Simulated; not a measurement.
Single point with PBE, no spin polarisation. Cutoff 420 eV, PAW datasets, 6×6×6 Γ-centred k mesh, gaussian filling (width 0.0155 eV).

Computed maps in the lattice plane spanned by b (left to right, 5.24 Å, 16 points from zero) and c (bottom to top, 5.24 Å, 16 points from zero), 60° apart, at height 0.625 along a. The fields are smooth PAW ones with compensation charges, not the true ones near nuclei.

Valence density. Digits on a logarithmic scale: 0 up to 0.03 e/Å³, each further digit a factor of 1.6, 9 from 1.3 e/Å³ up:
```
5544445567899876
7665556677777777
9986556899876678
9999767999997679
9999977999999779
9999987899999878
9999997799999977
7999997679999976
5689987667899865
5566777777777665
4445567899876554
4344557999997554
3333456999999654
4333446899999864
4333345699999965
5443445579999975
```

ELF. Ten even steps from '0' (0.04) to '9' (0.68):
```
5543345544455444
3455555434543454
5654554565444444
8996343699853435
9889544598895445
8838845488388454
5988954459889544
3699853435899634
5456544444456545
5554345434543455
3345544455444554
2123553589853553
1001354698896453
2000245598389554
3100135469889645
5321235535898535
```

The cell is YIr₂. Which atoms lie within 0.2 Å of this plane, and where (fractions of b and c)?

Ir at (0.62, 0.62), Ir at (0.62, 0.12), Ir at (0.12, 0.62). The whole cell:
```yaml
crystal:
  lattice:
    - [0.00000, 3.70638, 3.70638]
    - [3.70638, 0.00000, 3.70638]
    - [3.70638, 3.70638, 0.00000]
  atoms:
    - { symbol: Y, position: [0.00000, 0.00000, 0.00000] }
    - { symbol: Y, position: [0.25000, 0.25000, 0.25000] }
    - { symbol: Ir, position: [0.62500, 0.62500, 0.62500] }
    - { symbol: Ir, position: [0.12500, 0.62500, 0.62500] }
    - { symbol: Ir, position: [0.62500, 0.62500, 0.12500] }
    - { symbol: Ir, position: [0.62500, 0.12500, 0.62500] }
```

Origin: a known structure type with other elements, at an estimated volume, so it need not be a known compound. Caveats: atoms or cell far from equilibrium.

Run time: the run behind this (6 atoms in its input) took 44 s (wall time) on one thread (processor not recorded). The program was a development build.
